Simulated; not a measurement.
# SrH₂I₂O₇ — ¹⁷O NMR of the central transition

Cell: a COD entry whose atoms were relaxed with PBE, the cell held.

```
CELL_PARAMETERS angstrom
6.55058 -3.87400 0.00000
6.55058 3.87400 0.00000
-6.02012 0.00000 6.55542
ATOMIC_POSITIONS crystal
Sr 0.84686 0.15314 0.75000
Sr 0.15314 0.84686 0.25000
H 0.21420 0.72840 0.63622
H 0.27160 0.78580 0.86378
H 0.78580 0.27160 0.36378
H 0.72840 0.21420 0.13622
I 0.27932 0.34673 0.79949
I 0.65327 0.72068 0.70051
I 0.72068 0.65327 0.20051
I 0.34673 0.27932 0.29949
O 0.22724 0.40300 0.00206
O 0.59700 0.77276 0.49794
O 0.77276 0.59700 0.99794
O 0.40300 0.22724 0.50206
O 0.58606 0.25713 0.91245
O 0.74287 0.41394 0.58755
O 0.41394 0.74287 0.08755
O 0.25713 0.58606 0.41245
O 0.20946 0.07699 0.62210
O 0.92301 0.79054 0.87790
O 0.79054 0.92301 0.37790
O 0.07699 0.20946 0.12210
O 0.17041 0.82959 0.75000
O 0.82959 0.17041 0.25000
```

Sites (sets of like atoms) are named by element and the number of their first atom in this list.

Computed with an electronic-structure code: DFT, PBE, plane waves and PAW, scalar-relativistic, 420 eV cutoff, Γ-centred 3×3×3 k-points, fixed occupations.

¹⁷O has I = 5/2 and Q = -25.58 mb (Pyykkö 2018); at 9.4 T its Larmor frequency is ν₀ = 54.3 MHz. Only the quadrupole interaction is simulated: positions count from each site's isotropic chemical shift, and J coupling is left out, as are shift anisotropy and dipolar coupling, which fast spinning averages.

Task: What does the ¹⁷O spectrum (fast magic-angle spinning) show for each site?

Result: 

```json
{"site": "O11", "first shell": "1 I at 1.83 Å; also 2 Sr at 2.74–3.13 Å, 1 I at 2.83 Å", "C_Q (MHz)": "-9.03", "η": "0.08", "P_Q (MHz)": "9.04", "δ_QIS (ppm)": "-166", "breadth (kHz)": "19.8"}
{"site": "O15", "first shell": "1 I at 1.86 Å; also 1 H at 1.78 Å, 1 Sr at 2.67 Å", "C_Q (MHz)": "-8.40", "η": "0.07", "P_Q (MHz)": "8.40", "δ_QIS (ppm)": "-144", "breadth (kHz)": "17.1"}
{"site": "O19", "first shell": "1 I at 1.81 Å; also 2 Sr at 2.56–3.26 Å", "C_Q (MHz)": "-8.64", "η": "0.13", "P_Q (MHz)": "8.67", "δ_QIS (ppm)": "-153", "breadth (kHz)": "18.5"}
{"site": "O23", "first shell": "2 H at 0.98 Å, angle 110°; also 1 Sr at 2.51 Å", "C_Q (MHz)": "8.48", "η": "0.83", "P_Q (MHz)": "9.40", "δ_QIS (ppm)": "-180", "breadth (kHz)": "22.1"}
```

δ_QIS = −(ν_Q²/30ν₀²)[I(I+1) − 3/4](1 + η²/3) × 10⁶ ppm with ν_Q = 3|C_Q|/[2I(2I−1)]; it falls as 1/B₀² in ppm, and the breadth as 1/B₀ in kHz.

The broadest static pattern spans 73 kHz. The table holds for spinning faster than that; slower spinning leaves sidebands.

At O11, O15 and O19 V_zz points along its bond to I (within 3°) in each case.

Without spin–orbit coupling the gradients at and beside I can be off by some per cent, at some sites by more.

Run time: the run behind this (24 atoms in its input) took 19 min of wall time on one thread of Arm Neoverse V2. Launch command: `dft run input.yaml --threads 1 --pin off --max-ram 3072MiB --backend cpu --events-out ev --progress --plain --runs-dir out`. The host was shared, so the time is rough. The program was a development build.
